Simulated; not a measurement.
## A series in volume per atom on MgO

All results are calculated. Density functional stress and forces at fixed atoms, pressure and stress positive in compression, spin-unpolarised plane waves.

Cell of the first row (space group F-43m, No. 216):
```
CELL_PARAMETERS angstrom
0.00000 2.19070 2.19070
2.19070 0.00000 2.19070
2.19070 2.19070 0.00000
ATOMIC_POSITIONS crystal
Mg 0.00000 0.00000 0.00000
O 0.25000 0.25000 0.25000
```

Settings of every row: periodic directions 3; functional PBE; spin orbit no; potentials PAW; wave cutoff 420 eV; k mesh 10x10x10; smearing width 0.02 eV.

Limits: the cell comes from a prototype or a list of computed structures and needn't be the stable phase.

```csv
row,volume per atom (Å³),pressure (GPa)
1,10.514,24.02
2,10.792,18.92
3,11.416,9.48
4,11.884,3.85
5,12.02,2.41
6,12.063,1.97
7,12.986,-5.81
8,13.118,-6.7
9,13.367,-8.26
10,14.146,?
```

Question: what pressure should row 10 give?

Worked fit of pressure. Take u = (V_r/V)^(2/3) − 1 with V_r = 12.02 Å³ an atom, which is twice the finite (Eulerian) strain; such expansions in the strain, on which the Birch-Murnaghan equation of state is built, carry the rest volume and the bulk modulus. The shown rows have u = 0.09335, 0.07449, 0.03497, 0.00761, 0, -0.00238, -0.05023, -0.05661, -0.06836. Least squares give pressure = 2.41 + 185.65 × u + 457.02 × u² + 362 × u³ GPa; a parabola predicts inner rows, each left out in turn, worse (root mean square 0.036 against 0.0045 GPa). All shown rows lie on it to the printed digit. The pressure vanishes at u = -0.0134, or V = 12.27 Å³ an atom, and there the bulk modulus with atoms relaxed is B = −V dP/dV = (2/3)(1 + u) dP/du = 114 GPa. The withheld row has u = -0.10289, so the fit gives 2.41 + 185.65 × (-0.10289) + 457.02 × (-0.10289)² + 362 × (-0.10289)³ = -12.25 GPa.

The calculation gave -12.21 GPa. The fit lies 0.04 GPa (0.11 % of the column's range) below it; its largest miss of a shown row is 0.00 GPa. This row lies beyond the range of the fit.

Timing: 10 timed runs behind this (PBE single point; inputs of 2 atoms) took 0.69 to 2.9 s of wall time each (median 1.2 s), on 2 to 4 threads (processor not recorded). Launch command of the longest: `dft run input.yaml --threads 2 --pin off --max-ram 2211MiB --backend cpu --events-out ev --progress --plain --runs-dir out`. The program was a development build.
